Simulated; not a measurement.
# LaGa2 (AlB2 type): zero-pressure volume and bulk modulus with rPW86-PBE + rVV10, part 3 of 3

What volume and stiffness does rPW86-PBE + rVV10 give for LaGa2 (AlB2 type)?

DFT rPW86-PBE + rVV10, scalar-relativistic, plane waves, PAW. Earlier steps stand in the parts before.

## (7) Volume × 0.96 of the new zero

File input.yaml:

```yaml
crystal:
  lattice:
    - [4.2944962728, 0.0, 0.0]
    - [-2.1472481364, 3.7191428687, 0.0]
    - [0.0, 0.0, 4.4176484061]
  atoms:
    - { symbol: La, position: [0.0, 0.0, 0.0] }
    - { symbol: Ga, position: [0.3333333333, 0.6666666667, 0.5] }
    - { symbol: Ga, position: [0.6666666667, 0.3333333333, 0.5] }
basis:
  ecutwfc: 420
  ecutrho_ratio: 4
kpoints:
  mp_grid: { grid: [8, 8, 6] }
hamiltonian:
  xc: { exchange: rpw86, correlation: pbe }
  dispersion: rvv10
scf:
  occupations: { method: gaussian, width: 0.05 }
output:
  forces: true
  stress: true
  eigenvalues: true
relax:
  f_tol: 0.01
  max_steps: 40
  cell: { stress_tol: 0.1, fix: [volume] }
```

On the command line:

```sh
dft run input.yaml --threads 4 --pin off --max-ram 6144MiB --backend cpu --events-out ev --progress --plain --runs-dir out
```

Output:

```text
Warning: RAYON_NUM_THREADS=4 ignored (pool sized by the plan → 4); use --threads N
[... 7 set-up lines as earlier in the session ...]
Crystal: 3 atoms, lattice volume = 70.558 Å³
Basis set: ecut = 420 eV, 1377 PW (Γ), exchange–correlation on 60×60×60 points (8 copies of the dense FFT grid, shifted against one another)
Bands: 23, of which v1, the nominal top of the filled ones, is band 19 counted from 1 (18 counted from 0)
[... 2 set-up lines as earlier in the session ...]
k-points: 40 of 384
[... 3 set-up lines as earlier in the session ...]
rVV10 density: all electrons in the spheres
[... 7 set-up lines as earlier in the session ...]
SCF iter   1: F=—  HF=-13924.468656 eV  |F-HF|=—  |Δ(HF+E_count)|=         —  Δρ=9.85e-3  dr2=4.61e-2  ethr=1.77e-3  ⟨swp⟩=5.2  Hψ=3811  notcnv=0
preconditioner: auto → Kerker (q_TF=auto, 2.450 Å⁻¹)  [metal: Δε(μ)=0.013 eV  Ē_g=13.525 eV  σ=0.050 eV  W_gap=0.14  n_scr=20 (ndim 8)  ℏωp=26.2 eV  f_vac=0.000  D(μ)=3.05/eV (n_scr^D=20)]
SCF iter   2: F=—  HF=-13924.461056 eV  |F-HF|=—  |Δ(HF+E_count)|=   7.60e-3  Δρ=3.36e-3  dr2=1.72e-2  ethr=1.25e-4  ⟨swp⟩=2.3  Hψ=1999  notcnv=0  defer=17
SCF iter   3: F=—  HF=-13924.460690 eV  |F-HF|=—  |Δ(HF+E_count)|=   3.65e-4  Δρ=2.11e-3  dr2=5.03e-3  ethr=4.64e-5  ⟨swp⟩=3.1  Hψ=1778  notcnv=0  defer=17
SCF iter   4: F=—  HF=-13924.460362 eV  |F-HF|=—  |Δ(HF+E_count)|=   3.28e-4  Δρ=3.63e-4  dr2=1.47e-4  ethr=1.36e-5  ⟨swp⟩=2.1  Hψ=1195  notcnv=0  defer=17
SCF iter   5: F=—  HF=-13924.460316 eV  |F-HF|=—  |Δ(HF+E_count)|=   4.61e-5  Δρ=6.55e-5  dr2=2.06e-6  ethr=3.96e-7  ⟨swp⟩=2.0  Hψ=1663  notcnv=0  defer=17
SCF iter   6: F=—  HF=-13924.460323 eV  |F-HF|=—  |Δ(HF+E_count)|=   6.80e-6  Δρ=1.52e-5  dr2=1.88e-7  ethr=5.56e-9  ⟨swp⟩=2.0  Hψ=1631  notcnv=0  defer=17
SCF iter   7: F=-13924.460323 eV  HF=-13924.460323 eV  |F-HF|=1.59e-8  |Δ(HF+E_count)|=   1.23e-7  Δρ=5.92e-6  dr2=3.90e-8  ethr=2.70e-10  ⟨swp⟩=6.7  Hψ=4151  notcnv=0
SCF 1 converged in 7 iterations: F = -13924.460323 eV  dr2 = 3.90e-8
relax step   1: F+E_penalty+E_count = -13924.46032281 eV  Δ(F+E_penalty+E_count) = +0.000e0 eV  max|allowed force component| = 3.084e-17 eV/Å  Δτ_max = 0.0000 Å  P = +2.934 GPa  Ω = 70.558 Å³  fix = [volume]  reactions: volume +2.934 GPa  (7 SCF iters, dr2 threshold 1.00e-7 eV, accepted)
Basis set: ecut = 420 eV, 1353 PW (Γ), exchange–correlation on 60×60×60 points (8 copies of the dense FFT grid, shifted against one another)
rVV10 density: all electrons in the spheres
[... 2 set-up lines as earlier in the session ...]
iter 1 solved again at ethr=1.11e-7 eV; its pass at ethr=3.10e-3 eV (dr2=4.10e-5 eV) is discarded
SCF iter   1: F=—  HF=-13924.460620 eV  |F-HF|=—  |Δ(HF+E_count)|=         —  Δρ=2.00e-4  dr2=5.02e-5  ethr=1.11e-7  ⟨swp⟩=2.4  Hψ=5954  notcnv=0
preconditioner: auto → Resta (q_TF=auto, 2.450 Å⁻¹)  ε∞=4.8  [insulator: Δε(μ)=0.067 eV  Ē_g=13.447 eV  σ=0.050 eV  W_gap=0.64  n_scr=20 (ndim 8)  ℏωp=26.2 eV  f_vac=0.000  D(μ)=2.74/eV (n_scr^D=20)  ε∞_Penn≈4.8]
SCF iter   2: F=—  HF=-13924.460612 eV  |F-HF|=—  |Δ(HF+E_count)|=   7.81e-6  Δρ=1.04e-4  dr2=1.08e-5  ethr=1.11e-7  ⟨swp⟩=2.0  Hψ=1097  notcnv=0
SCF iter   3: F=—  HF=-13924.460611 eV  |F-HF|=—  |Δ(HF+E_count)|=   7.12e-7  Δρ=2.94e-5  dr2=5.55e-7  ethr=2.92e-8  ⟨swp⟩=2.5  Hψ=1534  notcnv=0
SCF iter   4: F=-13924.460611 eV  HF=-13924.460611 eV  |F-HF|=4.11e-9  |Δ(HF+E_count)|=   1.65e-7  Δρ=1.07e-5  dr2=7.17e-8  ethr=5.11e-10  ⟨swp⟩=6.3  Hψ=4364  notcnv=0
SCF 2 converged in 4 iterations: F = -13924.460611 eV  dr2 = 7.17e-8
relax step   2: F+E_penalty+E_count = -13924.46061099 eV  Δ(F+E_penalty+E_count) = -2.882e-4 eV  max|allowed force component| = 2.220e-16 eV/Å  Δτ_max = 0.0000 Å  P = +2.881 GPa  Ω = 70.558 Å³  energy of the carried Pulay correction = +2.726e-6 eV  fix = [volume]  reactions: volume +2.881 GPa  (4 SCF iters, dr2 threshold 1.89e-7 eV, accepted)
rVV10 density: all electrons in the spheres
[... 1 set-up line as earlier in the session ...]
iter 1 solved again at ethr=3.56e-8 eV; its pass at ethr=3.10e-3 eV (dr2=1.32e-5 eV) is discarded
SCF iter   1: F=—  HF=-13924.460587 eV  |F-HF|=—  |Δ(HF+E_count)|=         —  Δρ=5.09e-5  dr2=1.17e-7  ethr=3.56e-8  ⟨swp⟩=3.3  Hψ=6546  notcnv=0
preconditioner: auto → Resta (q_TF=auto, 2.450 Å⁻¹)  ε∞=4.8  [insulator: Δε(μ)=0.065 eV  Ē_g=13.452 eV  σ=0.050 eV  W_gap=0.63  n_scr=20 (ndim 8)  ℏωp=26.2 eV  f_vac=0.000  D(μ)=2.75/eV (n_scr^D=20)  ε∞_Penn≈4.8]
SCF iter   2: F=—  HF=-13924.460597 eV  |F-HF|=—  |Δ(HF+E_count)|=   9.77e-6  Δρ=2.62e-5  dr2=4.95e-8  ethr=3.15e-10  ⟨swp⟩=2.0  Hψ=1508  notcnv=0
SCF iter   3: F=—  HF=-13924.460601 eV  |F-HF|=—  |Δ(HF+E_count)|=   3.78e-6  Δρ=9.64e-6  dr2=1.41e-8  ethr=1.34e-10  ⟨swp⟩=2.0  Hψ=1452  notcnv=0
SCF iter   4: F=—  HF=-13924.460601 eV  |F-HF|=—  |Δ(HF+E_count)|=   5.01e-7  Δρ=2.26e-6  dr2=9.13e-10  ethr=3.82e-11  ⟨swp⟩=2.0  Hψ=1592  notcnv=0
SCF iter   5: F=-13924.460601 eV  HF=-13924.460601 eV  |F-HF|=6.73e-11  |Δ(HF+E_count)|=   2.91e-8  Δρ=2.23e-7  dr2=3.87e-11  ethr=1.00e-12  ⟨swp⟩=3.5  Hψ=3881  notcnv=0
SCF 3 converged in 5 iterations: F = -13924.460601 eV  dr2 = 3.87e-11
relax step   3: F+E_penalty+E_count = -13924.46060113 eV  Δ(F+E_penalty+E_count) = +9.856e-6 eV  max|allowed force component| = 1.604e-16 eV/Å  Δτ_max = 0.0000 Å  P = +2.881 GPa  Ω = 70.558 Å³  fix = [volume]  reactions: volume +2.881 GPa  stress off target by 2.11e-2 GPa on what of the cell is left free  SCF on the basis re-selected at this cell (its energy is not comparable with the rows above)  (5 SCF iters)
basis re-selected at this cell: Δ(F+E_penalty+E_count) = +9.856e-6 eV, ΔP = +0.000 GPa vs the last step (what re-selecting the basis moved, of the pressure what is left beyond the Pulay correction that the steps carried, after the strain that the cell walked since its last selection, with what the two solves' SCF thresholds leave and, on support functions, any second-order correction that the steps lacked; it is no measure of the basis error at this ecutwfc). This SCF's stress stands 2.11e-2 GPa from its target on what of the cell is left free (relax.cell.stress_tol is 1.00e-1 GPa) and its largest allowed force component is 1.60e-16 eV/Å (relax.f_tol is 1.00e-2 eV/Å): within both
SCF converged after 5 iterations
Free energy (F): -13924.460601 eV
Harris-Foulkes:  -13924.460601 eV  (|F-HF|=6.73e-11)
Internal energy: -13924.457158 eV  (E = F + TS)
E sigma→0 (E₀):  -13924.458879 eV
Entropy (-TS):   -0.003443 eV (-1.148 meV/atom)
Fermi energy:    10.645011 eV
--- Per-component energies (eV) ---
  E_band       = -79.058204
  E_kinetic    = 425.094874
  E_local      = -4350.363394  (includes V_loc(G=0)·N_el)
  E_nonlocal   = 927.293845
  E_hartree    = 2028.893924
  E_xc         = -271.421370
  E_vxc        = -264.607080  (∫ρ·V_xc dr)
  E_paw        = -9503.476240  (= ΣΔE_a)
  E_vpaw       = -874.266407  (= ΣTr[D̂ρ^β])
  E_aug_tail   = 0.002041  (compensation charges beyond the density's cutoff)
  E_ewald      = -3178.544754
  E_core_change = -1.936083  (= ΣΔE_core)
  E_smearing   = -0.003443  (= −TS)
  E_closure    = -0.000000  (closes the sum)
  Σ components = -13924.460601   (vs F -13924.460601, Δ=0.00e0)
--- Forces (eV/Å), atoms counted from 1 ---
  atom   1  La     0.00000000     0.00000000     0.00000000
  atom   2  Ga    -0.00000000     0.00000000     0.00000000
  atom   3  Ga     0.00000000    -0.00000000     0.00000000
  max |Σ_I F_I| component: 1.85e-17 eV/Å
--- Stress (GPa, compression-positive) ---
        2.892023      -0.000000       0.000000
       -0.000000       2.892023       0.000000
        0.000000       0.000000       2.860333
  P = ⅓ Tr σ = 2.8815 GPa (28.815 kbar)
--- Band table (eV; the first three rows and the last of 40) ---
  k-point 0: bands = ["-21.7140", "-5.4639", "-5.2836", "-5.2836", "-3.7129", "-3.6511", "-3.6511", "-3.6119", "-3.6119", "-3.4570", "-3.4570", "-3.3781", "-3.3781", "-3.3290", "1.6661", "10.0564", "10.0564", "10.4565", "10.7129", "11.0499", "12.6152", "12.6152", "12.8508"]
  k-point 1: bands = ["-21.7112", "-5.5506", "-5.2778", "-5.2778", "-3.7063", "-3.6510", "-3.6510", "-3.6134", "-3.6134", "-3.4680", "-3.4680", "-3.3678", "-3.3678", "-3.3268", "1.9157", "9.2662", "10.2280", "10.2280", "11.2064", "11.5424", "12.4522", "12.4522", "12.8206"]
  k-point 2: bands = ["-21.7053", "-5.7138", "-5.2661", "-5.2661", "-3.6947", "-3.6507", "-3.6507", "-3.6166", "-3.6166", "-3.4851", "-3.4851", "-3.3518", "-3.3518", "-3.3222", "2.4758", "7.9398", "10.6850", "10.6850", "11.6550", "11.9607", "11.9607", "12.3733", "12.6701"]
  k-point 39: bands = ["-21.6749", "-5.6465", "-5.5465", "-5.4642", "-3.8611", "-3.7253", "-3.6859", "-3.6521", "-3.4811", "-3.4460", "-3.3611", "-3.3435", "-3.3372", "-3.1892", "4.0188", "4.8738", "8.9560", "9.9561", "10.2683", "12.7100", "12.7191", "12.8688", "12.8787"]
--- Relaxed structure (2 steps of the walk, 2 accepted, 1 SCFs on fresh bases) ---
  F+E_penalty+E_count = -13924.46060113 eV   max|allowed force component| = 1.604e-16 eV/Å   (the final SCF, on the basis selected at the relaxed cell)
  cell:  # Å, volume = 70.5580 Å³
    - [4.300767201756532, 0.0, 0.0]
    - [-2.150383600878266, 3.7245736524840707, 0.0]
    - [0.0, 0.0, 4.40477509239395]
  atoms:
    - { symbol: La, position: [-2.989764607296853e-35, 0.0, 0.0] }
    - { symbol: Ga, position: [0.33333333333333326, 0.6666666666666665, 0.4999999999999999] }
    - { symbol: Ga, position: [0.6666666666666665, 0.33333333333333326, 0.4999999999999999] }
```

Run time: 4.3 s. Hardware: 4 threads of Arm Neoverse V1, shared host; peak memory 0.46 GiB.

How the relaxation went:

```csv
step,energy from step 1 (meV/atom),largest force component (eV/Å),pressure (GPa),volume (Å³/atom)
1,0.0,0.000,2.93,23.519
2,-0.1,0.000,2.88,23.519
3,-0.1,0.000,2.88,23.519
```

Step 1 is the start. Step 3 repeats the geometry before it on a plane-wave basis chosen anew for the final cell, which leaves the energy as it was.

Read off: volume 23.519 Å³/atom, pressure 2.88 GPa, a metal on this mesh.

## (8) Volume × 1.04 of the new zero

input.yaml: that of step 7 with these lines changed.

```diff
@@ -2,5 +2,5 @@
   lattice:
-    - [4.2944962728, 0.0, 0.0]
-    - [-2.1472481364, 3.7191428687, 0.0]
-    - [0.0, 0.0, 4.4176484061]
+    - [4.399556267, 0.0, 0.0]
+    - [-2.1997781335, 3.8101274925, 0.0]
+    - [0.0, 0.0, 4.5599487533]
   atoms:
```

On the command line:

```sh
dft run input.yaml --threads 4 --pin off --max-ram 6144MiB --backend cpu --events-out ev --progress --plain --runs-dir out
```

Output:

```text
Warning: RAYON_NUM_THREADS=4 ignored (pool sized by the plan → 4); use --threads N
[... 7 set-up lines as earlier in the session ...]
Crystal: 3 atoms, lattice volume = 76.438 Å³
Basis set: ecut = 420 eV, 1509 PW (Γ), exchange–correlation on 60×60×64 points (8 copies of the dense FFT grid, shifted against one another)
Bands: 23, of which v1, the nominal top of the filled ones, is band 19 counted from 1 (18 counted from 0)
[... 2 set-up lines as earlier in the session ...]
k-points: 40 of 384
[... 3 set-up lines as earlier in the session ...]
rVV10 density: all electrons in the spheres
[... 7 set-up lines as earlier in the session ...]
SCF iter   1: F=—  HF=-13924.469695 eV  |F-HF|=—  |Δ(HF+E_count)|=         —  Δρ=9.54e-3  dr2=4.30e-2  ethr=1.77e-3  ⟨swp⟩=5.1  Hψ=3719  notcnv=0
preconditioner: auto → Kerker (q_TF=auto, 2.418 Å⁻¹)  [metal: Δε(μ)=0.011 eV  Ē_g=13.302 eV  σ=0.050 eV  W_gap=0.13  n_scr=20 (ndim 8)  ℏωp=25.1 eV  f_vac=0.000  D(μ)=3.01/eV (n_scr^D=20)]
SCF iter   2: F=—  HF=-13924.463745 eV  |F-HF|=—  |Δ(HF+E_count)|=   5.95e-3  Δρ=3.14e-3  dr2=1.52e-2  ethr=1.16e-4  ⟨swp⟩=2.3  Hψ=2026  notcnv=0  defer=15
SCF iter   3: F=—  HF=-13924.464138 eV  |F-HF|=—  |Δ(HF+E_count)|=   3.94e-4  Δρ=2.00e-3  dr2=4.35e-3  ethr=4.10e-5  ⟨swp⟩=2.5  Hψ=1789  notcnv=0  defer=15
SCF iter   4: F=—  HF=-13924.464292 eV  |F-HF|=—  |Δ(HF+E_count)|=   1.53e-4  Δρ=3.54e-4  dr2=1.43e-4  ethr=1.18e-5  ⟨swp⟩=2.0  Hψ=1179  notcnv=0  defer=15
SCF iter   5: F=—  HF=-13924.464255 eV  |F-HF|=—  |Δ(HF+E_count)|=   3.66e-5  Δρ=6.29e-5  dr2=3.21e-6  ethr=3.86e-7  ⟨swp⟩=2.0  Hψ=1643  notcnv=0  defer=15
SCF iter   6: F=—  HF=-13924.464259 eV  |F-HF|=—  |Δ(HF+E_count)|=   4.11e-6  Δρ=1.95e-5  dr2=5.65e-7  ethr=8.69e-9  ⟨swp⟩=2.0  Hψ=1659  notcnv=0  defer=15
SCF iter   7: F=—  HF=-13924.464260 eV  |F-HF|=—  |Δ(HF+E_count)|=   1.51e-7  Δρ=6.95e-6  dr2=1.02e-7  ethr=2.70e-10  ⟨swp⟩=7.5  Hψ=4304  notcnv=0
SCF iter   8: F=-13924.464260 eV  HF=-13924.464260 eV  |F-HF|=5.09e-9  |Δ(HF+E_count)|=   2.31e-8  Δρ=3.14e-6  dr2=1.85e-8  ethr=2.70e-10  ⟨swp⟩=4.3  Hψ=3444  notcnv=0
SCF 1 converged in 8 iterations: F = -13924.464260 eV  dr2 = 1.85e-8
relax step   1: F+E_penalty+E_count = -13924.46425954 eV  Δ(F+E_penalty+E_count) = +0.000e0 eV  max|allowed force component| = 1.110e-16 eV/Å  Δτ_max = 0.0000 Å  P = -2.330 GPa  Ω = 76.438 Å³  fix = [volume]  reactions: volume -2.330 GPa  (8 SCF iters, dr2 threshold 1.00e-7 eV, accepted)
rVV10 density: all electrons in the spheres
[... 2 set-up lines as earlier in the session ...]
iter 1 solved again at ethr=7.11e-8 eV; its pass at ethr=3.10e-3 eV (dr2=2.63e-5 eV) is discarded
SCF iter   1: F=—  HF=-13924.464415 eV  |F-HF|=—  |Δ(HF+E_count)|=         —  Δρ=1.46e-4  dr2=3.06e-5  ethr=7.11e-8  ⟨swp⟩=2.5  Hψ=5970  notcnv=0
preconditioner: auto → Resta (q_TF=auto, 2.418 Å⁻¹)  ε∞=4.6  [insulator: Δε(μ)=0.076 eV  Ē_g=13.245 eV  σ=0.050 eV  W_gap=0.67  n_scr=20 (ndim 8)  ℏωp=25.1 eV  f_vac=0.000  D(μ)=2.65/eV (n_scr^D=20)  ε∞_Penn≈4.6]
SCF iter   2: F=—  HF=-13924.464410 eV  |F-HF|=—  |Δ(HF+E_count)|=   4.46e-6  Δρ=7.35e-5  dr2=6.30e-6  ethr=7.11e-8  ⟨swp⟩=2.0  Hψ=1094  notcnv=0
SCF iter   3: F=—  HF=-13924.464410 eV  |F-HF|=—  |Δ(HF+E_count)|=   4.56e-7  Δρ=1.96e-5  dr2=2.98e-7  ethr=1.70e-8  ⟨swp⟩=2.5  Hψ=1670  notcnv=0
SCF iter   4: F=-13924.464410 eV  HF=-13924.464410 eV  |F-HF|=3.03e-8  |Δ(HF+E_count)|=   3.49e-8  Δρ=7.64e-6  dr2=3.55e-8  ethr=2.42e-10  ⟨swp⟩=6.3  Hψ=4321  notcnv=0
SCF 2 converged in 4 iterations: F = -13924.464410 eV  dr2 = 3.55e-8
relax step   2: F+E_penalty+E_count = -13924.46440985 eV  Δ(F+E_penalty+E_count) = -1.503e-4 eV  max|allowed force component| = 1.480e-16 eV/Å  Δτ_max = 0.0000 Å  P = -2.299 GPa  Ω = 76.438 Å³  energy of the carried Pulay correction = -1.070e-5 eV  fix = [volume]  reactions: volume -2.299 GPa  (4 SCF iters, dr2 threshold 8.94e-8 eV, accepted)
rVV10 density: all electrons in the spheres
[... 1 set-up line as earlier in the session ...]
iter 1 solved again at ethr=4.50e-8 eV; its pass at ethr=3.10e-3 eV (dr2=1.66e-5 eV) is discarded
SCF iter   1: F=—  HF=-13924.464405 eV  |F-HF|=—  |Δ(HF+E_count)|=         —  Δρ=3.85e-5  dr2=6.47e-8  ethr=4.50e-8  ⟨swp⟩=3.3  Hψ=6536  notcnv=0
preconditioner: auto → Resta (q_TF=auto, 2.418 Å⁻¹)  ε∞=4.6  [insulator: Δε(μ)=0.077 eV  Ē_g=13.242 eV  σ=0.050 eV  W_gap=0.67  n_scr=20 (ndim 8)  ℏωp=25.1 eV  f_vac=0.000  D(μ)=2.64/eV (n_scr^D=20)  ε∞_Penn≈4.6]
SCF iter   2: F=—  HF=-13924.464418 eV  |F-HF|=—  |Δ(HF+E_count)|=   1.40e-5  Δρ=1.96e-5  dr2=2.30e-8  ethr=1.75e-10  ⟨swp⟩=2.0  Hψ=1654  notcnv=0
SCF iter   3: F=—  HF=-13924.464421 eV  |F-HF|=—  |Δ(HF+E_count)|=   2.25e-6  Δρ=9.34e-6  dr2=8.04e-9  ethr=6.22e-11  ⟨swp⟩=2.0  Hψ=1491  notcnv=0
SCF iter   4: F=—  HF=-13924.464421 eV  |F-HF|=—  |Δ(HF+E_count)|=   6.19e-7  Δρ=1.47e-6  dr2=4.66e-10  ethr=2.17e-11  ⟨swp⟩=2.3  Hψ=1609  notcnv=0
SCF iter   5: F=-13924.464421 eV  HF=-13924.464421 eV  |F-HF|=1.46e-11  |Δ(HF+E_count)|=   1.43e-8  Δρ=1.03e-7  dr2=7.89e-12  ethr=1.00e-12  ⟨swp⟩=4.9  Hψ=3527  notcnv=0
SCF 3 converged in 5 iterations: F = -13924.464421 eV  dr2 = 7.89e-12
relax step   3: F+E_penalty+E_count = -13924.46442136 eV  Δ(F+E_penalty+E_count) = -1.151e-5 eV  max|allowed force component| = 1.234e-16 eV/Å  Δτ_max = 0.0000 Å  P = -2.298 GPa  Ω = 76.438 Å³  fix = [volume]  reactions: volume -2.298 GPa  stress off target by 4.09e-3 GPa on what of the cell is left free  SCF on the basis re-selected at this cell (its energy is not comparable with the rows above)  (5 SCF iters)
basis re-selected at this cell: Δ(F+E_penalty+E_count) = -1.151e-5 eV, ΔP = +0.000 GPa vs the last step (what re-selecting the basis moved, of the pressure what is left beyond the Pulay correction that the steps carried, after the strain that the cell walked since its last selection, with what the two solves' SCF thresholds leave and, on support functions, any second-order correction that the steps lacked; it is no measure of the basis error at this ecutwfc). This SCF's stress stands 4.09e-3 GPa from its target on what of the cell is left free (relax.cell.stress_tol is 1.00e-1 GPa) and its largest allowed force component is 1.23e-16 eV/Å (relax.f_tol is 1.00e-2 eV/Å): within both
SCF converged after 5 iterations
Free energy (F): -13924.464421 eV
Harris-Foulkes:  -13924.464421 eV  (|F-HF|=1.46e-11)
Internal energy: -13924.461116 eV  (E = F + TS)
E sigma→0 (E₀):  -13924.462769 eV
Entropy (-TS):   -0.003305 eV (-1.102 meV/atom)
Fermi energy:    9.691309 eV
--- Per-component energies (eV) ---
  E_band       = -116.628979
  E_kinetic    = 421.296402
  E_local      = -4491.428710  (includes V_loc(G=0)·N_el)
  E_nonlocal   = 927.698239
  E_hartree    = 2081.817361
  E_xc         = -269.487517
  E_vxc        = -262.039608  (∫ρ·V_xc dr)
  E_paw        = -9504.251652  (= ΣΔE_a)
  E_vpaw       = -875.792053  (= ΣTr[D̂ρ^β])
  E_aug_tail   = 0.002034  (compensation charges beyond the density's cutoff)
  E_ewald      = -3088.171191
  E_core_change = -1.936083  (= ΣΔE_core)
  E_smearing   = -0.003305  (= −TS)
  E_closure    = -0.000000  (closes the sum)
  Σ components = -13924.464421   (vs F -13924.464421, Δ=0.00e0)
--- Forces (eV/Å), atoms counted from 1 ---
  atom   1  La    -0.00000000     0.00000000     0.00000000
  atom   2  Ga     0.00000000     0.00000000    -0.00000000
  atom   3  Ga    -0.00000000    -0.00000000     0.00000000
  max |Σ_I F_I| component: 1.85e-17 eV/Å
--- Stress (GPa, compression-positive) ---
       -2.300180       0.000000      -0.000000
        0.000000      -2.300180       0.000000
       -0.000000       0.000000      -2.294050
  P = ⅓ Tr σ = -2.2981 GPa (-22.981 kbar)
--- Band table (eV; the first three rows and the last of 40) ---
  k-point 0: bands = ["-22.9887", "-6.6998", "-6.5366", "-6.5366", "-4.6543", "-4.6070", "-4.6070", "-4.5708", "-4.5708", "-4.4435", "-4.4435", "-4.3706", "-4.3706", "-4.3267", "0.9533", "9.1842", "9.1842", "9.4999", "9.5833", "9.8542", "11.3826", "11.3826", "11.5559"]
  k-point 1: bands = ["-22.9870", "-6.7545", "-6.5332", "-6.5332", "-4.6510", "-4.6069", "-4.6069", "-4.5719", "-4.5719", "-4.4491", "-4.4491", "-4.3651", "-4.3651", "-4.3252", "1.1534", "8.2521", "9.3388", "9.3388", "9.9920", "10.4822", "11.2945", "11.2945", "11.5418"]
  k-point 2: bands = ["-22.9837", "-6.8599", "-6.5262", "-6.5262", "-4.6446", "-4.6068", "-4.6068", "-4.5739", "-4.5739", "-4.4585", "-4.4585", "-4.3559", "-4.3559", "-4.3221", "1.6029", "7.0172", "9.7467", "9.7467", "10.3785", "10.9517", "10.9517", "11.1937", "11.4702"]
  k-point 39: bands = ["-22.9622", "-6.8100", "-6.7434", "-6.6771", "-4.7980", "-4.6701", "-4.6358", "-4.6060", "-4.4717", "-4.4378", "-4.3549", "-4.3390", "-4.3366", "-4.2073", "3.2292", "4.0400", "7.9466", "9.0076", "9.2454", "11.4515", "11.4644", "11.5848", "11.5905"]
--- Relaxed structure (2 steps of the walk, 2 accepted, 1 SCFs on fresh bases) ---
  F+E_penalty+E_count = -13924.46442136 eV   max|allowed force component| = 1.234e-16 eV/Å   (the final SCF, on the basis selected at the relaxed cell)
  cell:  # Å, volume = 76.4378 Å³
    - [4.394444049222498, 0.0, 0.0]
    - [-2.197222024611249, 3.8057001821360377, 0.0]
    - [0.0, 0.0, 4.570564435323095]
  atoms:
    - { symbol: La, position: [1.9556609854734244e-35, 1.9657419800648878e-35, 0.0] }
    - { symbol: Ga, position: [0.3333333333333333, 0.6666666666666666, 0.5] }
    - { symbol: Ga, position: [0.6666666666666666, 0.3333333333333333, 0.5] }
```

Run time: 5 s. Hardware: 4 threads of Arm Neoverse V1, shared host; peak memory 0.47 GiB.

Relaxation path:

```csv
step,energy from step 1 (meV/atom),largest force component (eV/Å),pressure (GPa),volume (Å³/atom)
1,0.0,0.000,-2.33,25.479
2,-0.1,0.000,-2.30,25.479
3,-0.1,0.000,-2.30,25.479
```

Step 1 is the start. Step 3 repeats the geometry before it on a plane-wave basis chosen anew for the final cell, which leaves the energy as it was.

Result: volume 25.479 Å³/atom, pressure -2.30 GPa, a metal on this mesh.

## (9) Energy and pressure against volume

Energies have the smearing extrapolated to zero and count from the lowest point.

| volume (Å³/atom) | energy (meV/atom) | pressure (GPa) |
| --- | --- | --- |
| 23.519 | 8.51 | 2.88 |
| 24.009 | 2.07 | 1.37 |
| 24.499 | 0.00 | 0.01 |
| 24.989 | 1.84 | -1.21 |
| 25.479 | 7.22 | -2.30 |

volume (Å³/atom), energy (meV/atom) and a bar:
```
    23.52        8.5 ##############################
    24.01        2.1 #######
    24.50        0.0 
    24.99        1.8 ######
    25.48        7.2 #########################
```

## (10) Results

This closing draws on all 3 parts.

```
       quantity           value
             V0  24.505 Å³/atom
             B0          64 GPa
gap on the mesh    none (metal)
    time in all            33 s
```

rPW86-PBE + rVV10 puts the minimum at 24.51 Å³/atom, +3.3 % from the cell given, which stood at 1.3 GPa under PBE, with a bulk modulus of 64 GPa. The PAW datasets were made for PBE.
